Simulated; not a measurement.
## Structure relaxation of CaHg2

Computed with DFT PBE, scalar-relativistic, plane waves, PAW. Cutoff 420 eV, Γ-centred k mesh, Gaussian smearing, no spin polarisation in the final step.

The start puts CaHg2 on the fluorite structure type (Fm-3m, No. 225), with Hg in place of F, at a guessed volume.

```yaml
crystal:
  lattice:
    - [0.00000, 3.35128, 3.35128]
    - [3.35128, 0.00000, 3.35128]
    - [3.35128, 3.35128, 0.00000]
  atoms:
    - { symbol: Ca, position: [0.00000, 0.00000, 0.00000] }
    - { symbol: Hg, position: [0.25000, 0.25000, 0.25000] }
    - { symbol: Hg, position: [0.75000, 0.75000, 0.75000] }
```

Cell and atoms relax at zero pressure; the relaxation can't lower the symmetry of the start. After a coarse first stage the cell is made exact in the group found at 0.06 Å.

Formation energies are uncorrected and refer to the elements' standard structures at the same level.

(1) What does it relax into?

(2) What are its volume, energy, density and gap?

Results:

(1) It keeps Fm-3m (No. 225). The result has the fluorite structure. Conventional cell: a = 7.259 Å. Ca is coordinated by 8 Hg at 3.14 Å; Hg is coordinated by 4 Ca at 3.14 Å and 6 Hg at 3.63 Å.

Space group Fm-3m (No. 225). a = 7.259 Å, b = 7.259 Å, c = 7.259 Å, α = 90.00°, β = 90.00°, γ = 90.00°
```
atom site symmetry x y z
  Ca    4a m-3m  0.0000  0.0000  0.0000
  Hg    8c      -43m  0.2500  0.7500  0.7500
```

(2) The volume per atom is 31.88 Å³, the density is 7.66 g/cm³ and the energy over the elements is -0.23 eV/atom. The gap on the 12×12×12 mesh is 0 eV (a metal).

The final run used a 12×12×12 mesh on its 3-atom cell and 0.10 eV smearing. For metals, differences of a few meV/atom aren't resolved. Spin–orbit coupling is left out. Symmetry constrained the relaxation, so the result can be a saddle point.

Cost: 3 runs of about 1.3 core-minutes in all, on Intel Xeon Platinum 8259CL (Skylake/Cascade Lake) (shared hosts).